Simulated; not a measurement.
# ThRu2 (MgCu2 type): a single-point run

Wanted: a converged single-point run for ThRu2 (MgCu2 type), and a check of what comes out. The structure is shown as the input types it.

Program: an electronic-structure code. Level of theory: DFT PBE, scalar-relativistic, plane waves, PAW. These are calculated values, not measurements.

8 further runs of the same task are left out: 8 set aside as unsound or not needed.

**1. The structure to begin with**

It takes space group Fd-3m (No. 227, cubic). Conventional cell: a = 7.652 Å, b = 7.652 Å, c = 7.652 Å, α = 90.00°, β = 90.00°, γ = 90.00°. Th (site symmetry -43m) is surrounded by 12 Ru at 3.17 Å and 4 Th at 3.31 Å. Around Ru (site symmetry -3m) lie 6 Ru at 2.71 Å.

Coordinates:

```
Th Ru
1.0
     0.00000    3.82600    3.82600
     3.82600    0.00000    3.82600
     3.82600    3.82600    0.00000
Th Ru
2 4
Cartesian
  5.7390 5.7390 5.7390
  3.8260 3.8260 3.8260
  0.9565 0.9565 0.9565
  0.9565 2.8695 2.8695
  2.8695 0.9565 2.8695
  2.8695 2.8695 0.9565
```

**2. The run**

input.yaml

```yaml
crystal:
  lattice:
    - [0.0, 3.8260012757, 3.8260012757]
    - [3.8260012757, 0.0, 3.8260012757]
    - [3.8260012757, 3.8260012757, 0.0]
  atoms:
    - { symbol: Th, position: [0.75, 0.75, 0.75] }
    - { symbol: Th, position: [0.5, 0.5, 0.5] }
    - { symbol: Ru, position: [0.125, 0.125, 0.125] }
    - { symbol: Ru, position: [0.625, 0.125, 0.125] }
    - { symbol: Ru, position: [0.125, 0.625, 0.125] }
    - { symbol: Ru, position: [0.125, 0.125, 0.625] }
basis:
  ecutwfc: 420
  ecutrho_ratio: 4
kpoints:
  mp_grid: { grid: [6, 6, 6] }
hamiltonian:
  xc: pbe
scf:
  occupations: { method: fixed }
  max_iter: 100
output:
  forces: true
  stress: true
```

Started as:

```bash
dft run input.yaml --threads 8 --pin off --max-ram 12288MiB --backend cpu --events-out ev --progress --plain --runs-dir out
```

Log, shortened:

```text
Warning: RAYON_NUM_THREADS=8 ignored (pool sized by the plan → 8); use --threads N
[...]
Pseudopotentials: kind: paw
Pseudopotential: Th, paw, valence charge 12, recommended cutoff 420 eV (normal), Th.paw
Pseudopotential: Ru, paw, valence charge 16, recommended cutoff 420 eV (normal), Ru.paw
Functional definition: PBE
[...]
Crystal: 6 atoms, lattice volume = 112.012 Å³
Basis set: ecut = 420 eV, 2133 PW (Γ), exchange–correlation on 80×80×80 points (8 copies of the dense FFT grid, shifted against one another)
Bands: 53, of which v1, the nominal top of the filled ones, is band 44 counted from 1 (43 counted from 0)
Symmetry: 48 space group operations
Space group: Fd-3m (ITA 227), of the structure as read, at distance tolerance 4.8e-5 Å
k-points: 16 of 216
[...]
SCF iter   1: F=—  HF=-49983.807233 eV  |F-HF|=—  |Δ(HF+E_count)|=         —  Δρ=3.70e-3  dr2=7.90e-3  ethr=1.77e-3  ⟨swp⟩=4.5  Hψ=2663  notcnv=0  defer=83
[...]
SCF iter   7: F=-49983.810507 eV  HF=-49983.810507 eV  |F-HF|=9.17e-9  |Δ(HF+E_count)|=   7.57e-8  Δρ=2.91e-6  dr2=1.11e-8  ethr=1.27e-10  ⟨swp⟩=12.4  Hψ=3723  notcnv=0
WARN: a fill by count may have filled part of one level: at k-index 2 the highest filled band, 20.217804 eV, and the lowest empty band, 20.217804 eV, stand 1.066e-14 eV apart, within the solve's uncertainty, 3.347e-4 eV. If they are one level, whatever splits it, however little, can move [...]
SCF converged after 7 iterations
Free energy (F): -49983.810507 eV
[...]
E sigma→0 (E₀):  -49983.810507 eV
Fermi energy:    20.411926 eV
[...]
--- Forces (eV/Å), atoms counted from 1 ---
  atom   1  Th    -0.00000000     0.00000000     0.00000000
  atom   2  Th     0.00000000     0.00000000    -0.00000000
  atom   3  Ru     0.00000000    -0.00000000    -0.00000000
  atom   4  Ru     0.00000000    -0.00000000     0.00000000
  atom   5  Ru     0.00000000    -0.00000000    -0.00000000
  atom   6  Ru     0.00000000    -0.00000000    -0.00000000
[...]
--- Stress (GPa, compression-positive) ---
        1.072192       0.000000       0.000000
       -0.000000       1.072192      -0.000000
       -0.000000       0.000000       1.072192
  P = ⅓ Tr σ = 1.0722 GPa (10.722 kbar)
--- Band table (eV; the first three rows and the last of 16) ---
[...]
```

Wall time 1.1 s (8 threads of Arm Neoverse V2, shared host); peak memory 0.61 GiB.

**3. Checking the result**

The program finished normally, with warnings (band overlap at count, metallic iterate, unresolved pair at count). Its log warns: «a fill by count may have filled part of one level: at k-index 2 the highest filled band, 20.217804 eV, and the lowest empty band, 20.217804 eV, stand 1.066e-14 eV apart ...»

The suspect setting: scf.occupations.method is fixed; scf.occupations.width is missing. What could go wrong: fixed occupations where they can't hold. It still converged here, which does not make the setting sound.

The test: set scf.occupations.method to gaussian and scf.occupations.width to 0.05.

**4. A check with that setting changed**

Besides the cure, the input differs in scf.max_iter, output requests.

Changes to input.yaml since step 2:

```diff
@@ -20,4 +20,3 @@
 scf:
-  occupations: { method: fixed }
-  max_iter: 100
+  occupations: { method: gaussian, width: 0.05 }
 output:
@@ -25 +24,2 @@
   stress: true
+  eigenvalues: true
```

Started as:

```bash
dft run input.yaml --threads 8 --pin off --max-ram 12288MiB --backend cpu --events-out ev --progress --plain --runs-dir out
```

From the output:

```text
[...]
Basis set: ecut = 420 eV, 2133 PW (Γ), exchange–correlation on 80×80×80 points (8 copies of the dense FFT grid, shifted against one another)
[...]
k-points: 16 of 216
[...]
SCF iter   1: F=—  HF=-49983.847681 eV  |F-HF|=—  |Δ(HF+E_count)|=         —  Δρ=4.20e-3  dr2=2.78e-2  ethr=1.77e-3  ⟨swp⟩=6.1  Hψ=3038  notcnv=0
preconditioner: auto → Kerker (q_TF=auto, 2.621 Å⁻¹)  [metal: Δε(μ)=0.026 eV  Ē_g=7.173 eV  σ=0.050 eV  W_gap=0.28  n_scr=26 (ndim 8)  ℏωp=25.3 eV  f_vac=0.000  D(μ)=8.76/eV (n_scr^D=112)]
SCF iter   2: F=—  HF=-49983.849944 eV  |F-HF|=—  |Δ(HF+E_count)|=   2.26e-3  Δρ=1.26e-3  dr2=8.48e-4  ethr=3.16e-5  ⟨swp⟩=2.0  Hψ=1173  notcnv=0  defer=2
[...]
SCF iter   5: F=—  HF=-49983.850389 eV  |F-HF|=—  |Δ(HF+E_count)|=   1.60e-6  Δρ=1.38e-5  dr2=9.27e-8  ethr=3.59e-9  ⟨swp⟩=2.2  Hψ=1470  notcnv=0  defer=2
SCF iter   6: F=-49983.850389 eV  HF=-49983.850389 eV  |F-HF|=1.40e-8  |Δ(HF+E_count)|=   5.95e-8  Δρ=3.46e-6  dr2=2.19e-8  ethr=1.05e-10  ⟨swp⟩=8.5  Hψ=3529  notcnv=0
[...]
SCF converged after 6 iterations
Free energy (F): -49983.850389 eV
[...]
E sigma→0 (E₀):  -49983.844765 eV
[...]
Fermi energy:    20.252449 eV
[...]
  P = ⅓ Tr σ = 1.0030 GPa (10.030 kbar)
[...]
```

It took 1.4 s on 8 threads of Arm Neoverse V2, shared host; peak memory 0.61 GiB.

```csv
run,ending,energy change,pressure (GPa),gap (eV),force (eV/Å),cycles,time
first try,converged,+5.7 meV/atom (σ→0),1.1,0.00,0.00,7,1.1 s
second try,converged,0,1.0,0.00,0.00,6,1.4 s
```

**5. What came out**

```
                           quantity                                    value
                          first try                  converged, 7 SCF cycles
                 fault in the input  fixed occupations where they can't hold
                         second try                  converged, 6 SCF cycles
energy (zero set by the potentials)                           -49983.8504 eV
                           pressure                                 1.00 GPa
                    gap on the mesh                none (metal on this mesh)
                      largest force                               0.000 eV/Å
```

In words: Both runs converge, but the first lies +5.7 meV/atom from the second. Only the second answers the question as it was meant.
